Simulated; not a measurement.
An input:

```yaml
crystal:
  lattice:
    - [3.4514657356, 0.0, 0.0]
    - [-1.7257328678, 2.9890570073, 0.0]
    - [0.0, 0.0, 11.1373372629]
  atoms:
    - { symbol: Tl, position: [1.0, 0.0, 1.0] }
    - { symbol: Tl, position: [1.0, 1.0, 0.5] }
    - { symbol: Tl, position: [0.3333333333, 0.6666666667, 0.25] }
    - { symbol: Tl, position: [0.6666666667, 0.3333333333, 0.75] }
hamiltonian:
  xc: pbe
  pseudopotentials:
    kind: paw
    paw:
      Tl: "pseudopotentials/Tl.paw"
basis:
  ecutwfc: 420
  fft_grid_basis: typed
kpoints:
  mp_grid: { grid: [12, 12, 3], shift: [0, 0, 0] }
magnetization:
  spin_polarized: false
scf:
  occupations: { method: fermi_dirac, width: 0.1 }
  lower_state_search: "off"
output:
  stress: true
  write_density: true
  write_potential: true
  elf: true
  volumetric_format: npy
```

Terminal output

```
Engine: dft, x86_64-unknown-linux-gnu
Pseudopotentials: kind: paw
Pseudopotential: Tl, paw, valence charge 13, recommended cutoff 420 eV (normal) 
Functional definition: PBE
  parameter kappa = 0.804
  parameter beta = 0.06672455060314922
  exchange = pbe_x(kappa = kappa, mu = beta*pi^2/3)
  correlation = pbe_c(beta = beta)
Crystal: 4 atoms, lattice volume = 114.900 Å³
Basis set: ecut = 420 eV, 2233 PW (Γ)
Bands: 32, of which v1, the nominal top of the filled ones, is band 26 counted from 1 (25 counted from 0)
Symmetry: 24 space group operations
Space group: P63/mmc (ITA 194), of the structure as read, at distance tolerance 4.9e-5 Å
k-points: 38 of 432
Non-local potential: Tl, projectors of the file, l = 0: 2, l = 1: 2, l = 2: 2, l = 3: 1
PAW form: soft (Blöchl's): semilocal exchange-correlation on the pseudo side does not see the compensation charge
PAW one-centre angular grid: Tl, 590 points (default); XC on 64 Gauss nodes
Initial density: superposition of atomic densities (neutral atoms: chi_scale 0, normalization atom), corrected by the library's trained network
Initial wavefunctions: pseudopotential atomic-orbital guess
Functional: x = pbe(κ = 0.804, μ = 0.2195149727645171), c = pbe(β = 0.06672455060314922)
SCF iter   1: F=—  HF=-45776.509376 eV  |F-HF|=—  |Δ(HF+E_count)|=         —  Δρ=7.28e-4  dr2=9.35e-4  ethr=1.77e-3  ⟨swp⟩=6.5  Hψ=5385  notcnv=0  defer=1
SCF iter   2: F=—  HF=-45776.506062 eV  |F-HF|=—  |Δ(HF+E_count)|=   3.31e-3  Δρ=4.86e-4  dr2=4.58e-4  ethr=1.80e-6  ⟨swp⟩=2.1  Hψ=2190  notcnv=0  defer=1
SCF iter   3: F=—  HF=-45776.506064 eV  |F-HF|=—  |Δ(HF+E_count)|=   2.35e-6  Δρ=1.32e-4  dr2=5.22e-5  ethr=8.81e-7  ⟨swp⟩=2.0  Hψ=1274  notcnv=0  defer=1
SCF iter   4: F=—  HF=-45776.506048 eV  |F-HF|=—  |Δ(HF+E_count)|=   1.62e-5  Δρ=4.90e-5  dr2=2.93e-6  ethr=1.00e-7  ⟨swp⟩=2.2  Hψ=1547  notcnv=0  defer=1
SCF iter   5: F=—  HF=-45776.506049 eV  |F-HF|=—  |Δ(HF+E_count)|=   7.06e-7  Δρ=8.35e-6  dr2=1.50e-7  ethr=5.63e-9  ⟨swp⟩=2.4  Hψ=1752  notcnv=0  defer=1
SCF iter   6: F=-45776.506049 eV  HF=-45776.506049 eV  |F-HF|=3.17e-9  |Δ(HF+E_count)|=   1.98e-9  Δρ=3.28e-6  dr2=1.61e-8  ethr=1.92e-10  ⟨swp⟩=8.3  Hψ=6985  notcnv=0
SCF 1 converged in 6 iterations: F = -45776.506049 eV  dr2 = 1.61e-8
SCF converged after 6 iterations
Free energy (F): -45776.506049 eV
Harris-Foulkes:  -45776.506049 eV  (|F-HF|=3.17e-9)
Internal energy: -45776.427280 eV  (E = F + TS)
E sigma→0 (E₀):  -45776.466664 eV
Entropy (-TS):   -0.078769 eV (-19.692 meV/atom)
Fermi energy:    10.302770 eV
--- Per-component energies (eV) ---
  E_band       = 29.056009
  E_kinetic    = 1335.654101
  E_local      = -3506.394356  (includes V_loc(G=0)·N_el)
  E_nonlocal   = 1268.534117
  E_hartree    = 1295.826694
  E_xc         = -923.569718
  E_vxc        = -569.481794  (∫ρ·V_xc dr)
  E_paw        = -40656.577341  (= ΣΔE_a)
  E_vpaw       = -1090.902615  (= ΣTr[D̂ρ^β])
  E_aug_tail   = 0.000135  (compensation charges beyond the density's cutoff)
  E_ewald      = -4589.900913
  E_smearing   = -0.078769  (= −TS)
  E_closure    = -0.000000  (closes the sum)
  Σ components = -45776.506049   (vs F -45776.506049, Δ=0.00e0)
--- Stress (GPa, compression-positive) ---
        2.851838       0.000000       0.000000
        0.000000       2.851838       0.000000
        0.000000       0.000000       2.859517
  P = ⅓ Tr σ = 2.8544 GPa (28.544 kbar)
--- Band table (eV; the first three rows and the last of 38) ---
  k-point 0: bands = ["-1.4588", "-1.3349", "-1.3249", "-1.2651", "-1.2651", "-1.2498", "-1.2498", "-1.2439", "-1.1915", "-1.1915", "-1.1863", "-1.1863", "-1.0417", "-1.0417", "-0.9279", "-0.9279", "-0.8781", "-0.8781", "-0.7481", "-0.7481", "0.3421", "1.7490", "1.7589", "5.1568", "7.4982", "13.5572", "13.5676", "18.4011", "18.4011", "19.3639", "19.3639", "19.3828"]
  k-point 1: bands = ["-1.4406", "-1.3922", "-1.2768", "-1.2497", "-1.2492", "-1.2492", "-1.2380", "-1.2380", "-1.2113", "-1.2113", "-1.2061", "-1.2061", "-1.0166", "-1.0166", "-0.9683", "-0.9683", "-0.8281", "-0.8281", "-0.7708", "-0.7708", "0.4930", "0.9594", "2.8603", "4.1988", "8.7549", "10.9855", "16.3614", "18.5250", "18.5250", "18.8728", "18.8728", "19.1885"]
  k-point 2: bands = ["-1.4331", "-1.3235", "-1.3200", "-1.2702", "-1.2580", "-1.2433", "-1.2429", "-1.2226", "-1.1864", "-1.1729", "-1.1663", "-1.1552", "-1.0670", "-1.0539", "-0.9401", "-0.9246", "-0.9010", "-0.8794", "-0.7797", "-0.7449", "0.4737", "1.8841", "1.8946", "5.2411", "7.6690", "13.6329", "13.6449", "16.9317", "17.7949", "18.0397", "18.0703", "18.9849"]
  k-point 37: bands = ["-1.4327", "-1.4327", "-1.3536", "-1.2857", "-1.2334", "-1.2334", "-1.1271", "-1.1271", "-1.0974", "-1.0754", "-1.0754", "-1.0527", "-0.9759", "-0.9759", "-0.9200", "-0.9200", "-0.7960", "-0.7707", "-0.7494", "-0.7494", "5.8918", "6.0276", "6.0276", "6.1371", "9.2913", "9.2913", "9.9331", "10.7612", "10.7612", "11.0409", "11.9224", "11.9224"]
```

Launched by

```sh
dft run input.yaml --threads 1 --pin off --max-ram 3584MiB --backend cpu --events-out ev --progress --plain --runs-dir out
```

On 1 thread of Intel(R) Xeon(R) Platinum 8259CL CPU @ 2.50GHz (Skylake/Cascade Lake) (shared host) this took about 11 s of wall time and 11 s of CPU time.
